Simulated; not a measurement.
What does this script print? It uses the DFT code, driven from Python.

`prototypes_scag3.py`
```python
# -*- coding: utf-8 -*-
"""ScAg3 on common prototypes, each relaxed."""

import dft as az
import numpy as np
import spglib


def cu3au(first, second, a):
    return (
        az.Lattice.cubic(a)
        .space_group(221)
        .atom(first, [0, 0, 0])
        .atom(second, [0, 0.5, 0.5])
    )


def fe3al(first, second, a):
    return (
        az.Lattice.fcc(a)
        .space_group(225)
        .atom(first, [0, 0, 0])
        .atom(second, [0.5, 0.5, 0.5])
        .atom(second, [0.25, 0.25, 0.25])
        .primitive()
    )


def reo3(a_site, b_site, a):
    return (
        az.Lattice.cubic(a)
        .space_group(221)
        .atom(a_site, [0, 0, 0])
        .atom(b_site, [0.5, 0, 0])
    )


def solve(name, crystal, relax=True):
    calc = crystal.calculation()
    calc = calc.basis(450)
    calc = calc.functional("LDA")
    calc = calc.kpoints(spacing=0.33)
    calc = calc.occupations("cold", width=0.05).stress()
    calc = calc.band_table()
    if relax:
        calc = calc.relax(force_tolerance=0.03, cell=True)
    return calc.run(threads=1)

def bulk_modulus(name, outcome, step=0.02):
    # B = -V dP/dV from the pressures of two uniformly scaled cells, atoms held at their fractions
    pressure = []
    for factor in (1 - step, 1.0, 1 + step):
        cell = az.Crystal(lattice=az.Lattice.of(outcome.lattice.cell_ang * factor ** (1 / 3)))
        for site in outcome.report["lattice"]["sites"]:
            cell = cell.atom(site["symbol"], site["position_frac"])
        pressure.append(np.trace(solve(name, cell, relax=False).report["stress_gpa"]) / 3)
    slope, bend = (pressure[0] - pressure[2]) / (2 * step), abs(pressure[0] + pressure[2] - 2 * pressure[1])
    # a jump of mesh or basis between the cells shows as a kink: no modulus then
    return float(slope) if bend < 12 * step**2 * abs(slope) + 0.15 and abs(pressure[1]) < 1.5 else float("nan")

def relaxed_twice(name, crystal):
    # the second pass draws mesh and plane waves anew for the relaxed cell
    first = solve(name, crystal)
    again = az.Crystal(lattice=az.Lattice.of(first.lattice.cell_ang))
    for site in first.report["lattice"]["sites"]:
        again = again.atom(site["symbol"], site["position_frac"])
    return solve(name, again)


def space_group(outcome):
    sites = outcome.report["lattice"]["sites"]
    kinds = sorted({site["symbol"] for site in sites})
    cell = (outcome.lattice.cell_ang, [site["position_frac"] for site in sites], [kinds.index(site["symbol"]) for site in sites])
    return spglib.get_spacegroup(cell, symprec=0.01)


def pressure_gpa(outcome):
    return float(np.trace(outcome.report["stress_gpa"]) / 3)


def volume_per_atom(outcome):
    return abs(np.linalg.det(outcome.lattice.cell_ang)) / len(outcome.lattice.sites)


def main():
    # starting lattice constants are rough guesses; the relaxation finds the rest
    phases = {}
    phases["Cu3Au"] = cu3au("Sc", "Ag", 4.18)
    phases["Fe3Al"] = fe3al("Sc", "Ag", 6.64)
    phases["ReO3"] = reo3("Sc", "Ag", 4.57)

    done = {name: relaxed_twice(name, crystal) for name, crystal in phases.items()}

    energy = {name: o.report["energy_sigma0_ev"] / len(o.lattice.sites) for name, o in done.items()}
    lowest = min(energy.values())
    rows = [(name, len(o.lattice.sites), 1000 * (energy[name] - lowest), space_group(o), pressure_gpa(o), volume_per_atom(o), bulk_modulus(name, o)) for name, o in done.items()]
    rows.sort(key=lambda row: row[2])
    print("     phase       atoms  dE (meV/atom)  space group     P (GPa)  V (A^3/atom)     B (GPa)")
    for row in rows:
        print(f"{str(row[0]):>10}  {row[1]:10d}  {row[2]:13.1f}  {str(row[3]):>11}  {row[4]:10.2f}  {row[5]:12.3f}  {row[6]:10.0f}")
    print("lowest in energy:", rows[0][0])


if __name__ == "__main__":
    main()
```

```console
$ python prototypes_scag3.py
     phase       atoms  dE (meV/atom)  space group     P (GPa)  V (A^3/atom)     B (GPa)
     Fe3Al           4            0.0  Fm-3m (225)       -0.00        17.023         120
     Cu3Au           4          122.4  Pm-3m (221)       -0.04        17.265         116
      ReO3           4         1627.5  Pm-3m (221)       -0.00        33.210          25
lowest in energy: Fe3Al
```

Notes:
- No spin polarisation was allowed.
- For the metals among these phases the mesh is modest: differences between phases can be off by up to 40 meV an atom.
- Pressure is positive in compression.
- The cells are built on prototypes, so most aren't the phase found in nature. Rows bear the name of their start, and a relaxation keeps or raises the symmetry. Differences under about 40 meV an atom lie within the error of mesh and functional.
- Timing: 100 s on 1 thread of Arm Neoverse V1 (shared host), peak memory 0.48 GiB.

(A comment or docstring line of the script was reworded after the run, the code is as it ran; lines on the test bed's own set-up are left out of the output.)
